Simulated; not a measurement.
Input, command and steps of a relaxation.

```yaml
crystal:
  lattice:
    - [3.5941740456, 0.0, 0.0]
    - [0.0, 3.5941740456, 0.0]
    - [0.0, 0.0, 6.1950530118]
  atoms:
    - { symbol: Ta, position: [0.5, 0.5, 0.5] }
    - { symbol: Bi, position: [0.0, 0.0, 0.0] }
    - { symbol: O, position: [0.5, 0.0, 0.0] }
    - { symbol: O, position: [0.0, 0.5, 0.0] }
    - { symbol: O, position: [0.0, 0.0, 0.277] }
    - { symbol: O, position: [0.0, 0.0, 0.723] }
basis:
  ecutwfc: 420
kpoints:
  mp_grid: { grid: [6, 6, 4] }
hamiltonian:
  xc: pbe
scf:
  occupations: { method: gaussian, width: 0.1 }
  lower_state_search: "off"
output:
  forces: true
  stress: true
  eigenvalues: true
relax:
  adjacent_minimum: "off"
  f_tol: 0.04
  max_steps: 70
  cell: { stress_tol: 0.4 }
```

```bash
dft run input.yaml --threads 1 --pin off --max-ram 2560MiB --backend cpu --events-out ev --progress --plain --runs-dir out
```

These are results of DFT PBE, scalar-relativistic, plane waves, PAW, not measurements.

Of 11 frames 10 are shown, positions in Å and forces in eV/Å; the SCF threshold varies from step to step. Steps run on the plane waves of an earlier cell, with a Pulay correction in the pressure. The basis is chosen afresh for the last frame, the zero of the energies, and at times for earlier ones too; energy and pressure can step there, also at an unchanged geometry. Here that happened at step 8 (-26 meV/atom, 2.1 GPa); frames between the last choice of the basis and such a step carry an error that grows, as the cell changes, to that size.

```xyz
6
Lattice="3.5942 0.0000 0.0000 0.0000 3.5942 0.0000 0.0000 0.0000 6.1951" Properties=species:S:1:pos:R:3:forces:R:3 pbc="T T T" step=1 free_energy_over_end_meV_per_atom=1219.68 pressure_GPa=68.66
Ta    1.7971    1.7971    3.0975    0.0000    0.0000    0.0000
Bi    0.0000    0.0000    0.0000    0.0000    0.0000    0.0000
O     1.7971    0.0000    0.0000    0.0000    0.0000    0.0000
O     0.0000    1.7971    0.0000    0.0000    0.0000    0.0000
O     0.0000    0.0000    1.7160    0.0000    0.0000   17.9083
O     0.0000    0.0000    4.4790    0.0000    0.0000  -17.9083
6
Lattice="3.7104 0.0000 0.0000 0.0000 3.7104 0.0000 0.0000 0.0000 6.2920" Properties=species:S:1:pos:R:3:forces:R:3 pbc="T T T" step=2 free_energy_over_end_meV_per_atom=242.91 pressure_GPa=23.50
Ta    1.8552    1.8552    3.1460    0.0000    0.0000    0.0000
Bi    0.0000    0.0000    0.0000    0.0000    0.0000    0.0000
O     1.8552    0.0000    0.0000    0.0000    0.0000    0.0000
O     0.0000    1.8552    0.0000    0.0000    0.0000    0.0000
O     0.0000    0.0000    1.9364    0.0000    0.0000    5.6167
O     0.0000    0.0000    4.3555    0.0000    0.0000   -5.6167
6
Lattice="3.7831 0.0000 0.0000 0.0000 3.7831 0.0000 0.0000 0.0000 6.4350" Properties=species:S:1:pos:R:3:forces:R:3 pbc="T T T" step=3 free_energy_over_end_meV_per_atom=70.23 pressure_GPa=7.82
Ta    1.8916    1.8916    3.2175    0.0000    0.0000    0.0000
Bi    0.0000    0.0000    0.0000    0.0000    0.0000    0.0000
O     1.8916    0.0000    0.0000    0.0000    0.0000    0.0000
O     0.0000    1.8916    0.0000    0.0000    0.0000    0.0000
O     0.0000    0.0000    2.0507    0.0000    0.0000    2.1887
O     0.0000    0.0000    4.3844    0.0000    0.0000   -2.1887
6
Lattice="3.8156 0.0000 0.0000 0.0000 3.8156 0.0000 0.0000 0.0000 6.5395" Properties=species:S:1:pos:R:3:forces:R:3 pbc="T T T" step=4 free_energy_over_end_meV_per_atom=34.56 pressure_GPa=1.39
Ta    1.9078    1.9078    3.2697    0.0000    0.0000    0.0000
Bi    0.0000    0.0000    0.0000    0.0000    0.0000    0.0000
O     1.9078    0.0000    0.0000    0.0000    0.0000    0.0000
O     0.0000    1.9078    0.0000    0.0000    0.0000    0.0000
O     0.0000    0.0000    2.1280    0.0000    0.0000    0.6276
O     0.0000    0.0000    4.4115    0.0000    0.0000   -0.6276
6
Lattice="3.7953 0.0000 0.0000 0.0000 3.7953 0.0000 0.0000 0.0000 6.6842" Properties=species:S:1:pos:R:3:forces:R:3 pbc="T T T" step=5 free_energy_over_end_meV_per_atom=28.65 pressure_GPa=0.17
Ta    1.8977    1.8977    3.3421    0.0000    0.0000    0.0000
Bi    0.0000    0.0000    0.0000    0.0000    0.0000    0.0000
O     1.8977    0.0000    0.0000    0.0000    0.0000    0.0000
O     0.0000    1.8977    0.0000    0.0000    0.0000    0.0000
O     0.0000    0.0000    2.1865    0.0000    0.0000    0.2099
O     0.0000    0.0000    4.4977    0.0000    0.0000   -0.2099
6
Lattice="3.7981 0.0000 0.0000 0.0000 3.7981 0.0000 0.0000 0.0000 6.6701" Properties=species:S:1:pos:R:3:forces:R:3 pbc="T T T" step=7 free_energy_over_end_meV_per_atom=28.22 pressure_GPa=0.08
Ta    1.8990    1.8990    3.3350    0.0000    0.0000    0.0000
Bi    0.0000    0.0000    0.0000    0.0000    0.0000    0.0000
O     1.8990    0.0000    0.0000    0.0000    0.0000    0.0000
O     0.0000    1.8990    0.0000    0.0000    0.0000    0.0000
O     0.0000    0.0000    2.1915    0.0000    0.0000    0.0039
O     0.0000    0.0000    4.4786    0.0000    0.0000   -0.0039
6
Lattice="3.7981 0.0000 0.0000 0.0000 3.7981 0.0000 0.0000 0.0000 6.6701" Properties=species:S:1:pos:R:3:forces:R:3 pbc="T T T" step=8 free_energy_over_end_meV_per_atom=2.29 pressure_GPa=2.18
Ta    1.8990    1.8990    3.3350    0.0000    0.0000    0.0000
Bi    0.0000    0.0000    0.0000    0.0000    0.0000    0.0000
O     1.8990    0.0000    0.0000    0.0000    0.0000    0.0000
O     0.0000    1.8990    0.0000    0.0000    0.0000    0.0000
O     0.0000    0.0000    2.1915    0.0000    0.0000    0.0046
O     0.0000    0.0000    4.4786    0.0000    0.0000   -0.0046
6
Lattice="3.8115 0.0000 0.0000 0.0000 3.8115 0.0000 0.0000 0.0000 6.7311" Properties=species:S:1:pos:R:3:forces:R:3 pbc="T T T" step=9 free_energy_over_end_meV_per_atom=1.02 pressure_GPa=0.38
Ta    1.9057    1.9057    3.3655    0.0000    0.0000    0.0000
Bi    0.0000    0.0000    0.0000    0.0000    0.0000    0.0000
O     1.9057    0.0000    0.0000    0.0000    0.0000    0.0000
O     0.0000    1.9057    0.0000    0.0000    0.0000    0.0000
O     0.0000    0.0000    2.2090    0.0000    0.0000    0.0051
O     0.0000    0.0000    4.5221    0.0000    0.0000   -0.0051
6
Lattice="3.8139 0.0000 0.0000 0.0000 3.8139 0.0000 0.0000 0.0000 6.7492" Properties=species:S:1:pos:R:3:forces:R:3 pbc="T T T" step=10 free_energy_over_end_meV_per_atom=1.19 pressure_GPa=-0.01
Ta    1.9069    1.9069    3.3746    0.0000    0.0000    0.0000
Bi    0.0000    0.0000    0.0000    0.0000    0.0000    0.0000
O     1.9069    0.0000    0.0000    0.0000    0.0000    0.0000
O     0.0000    1.9069    0.0000    0.0000    0.0000    0.0000
O     0.0000    0.0000    2.2142    0.0000    0.0000    0.0069
O     0.0000    0.0000    4.5350    0.0000    0.0000   -0.0069
6
Lattice="3.8139 0.0000 0.0000 0.0000 3.8139 0.0000 0.0000 0.0000 6.7492" Properties=species:S:1:pos:R:3:forces:R:3 pbc="T T T" step=11 free_energy_over_end_meV_per_atom=0.00 pressure_GPa=0.02
Ta    1.9069    1.9069    3.3746    0.0000    0.0000    0.0000
Bi    0.0000    0.0000    0.0000    0.0000    0.0000    0.0000
O     1.9069    0.0000    0.0000    0.0000    0.0000    0.0000
O     0.0000    1.9069    0.0000    0.0000    0.0000    0.0000
O     0.0000    0.0000    2.2142    0.0000    0.0000    0.0071
O     0.0000    0.0000    4.5350    0.0000    0.0000   -0.0071
```

The start puts this composition into another compound's structure type, which needn't suit it. At the end the space group is P4/mmm (tolerance 0.05 Å).

Time: 74 s on 1 thread of Arm Neoverse V1, on a shared host, peak memory 0.41 GiB.

The k mesh is coarse. Spin–orbit coupling is left out, which can shift energies with elements as heavy as these.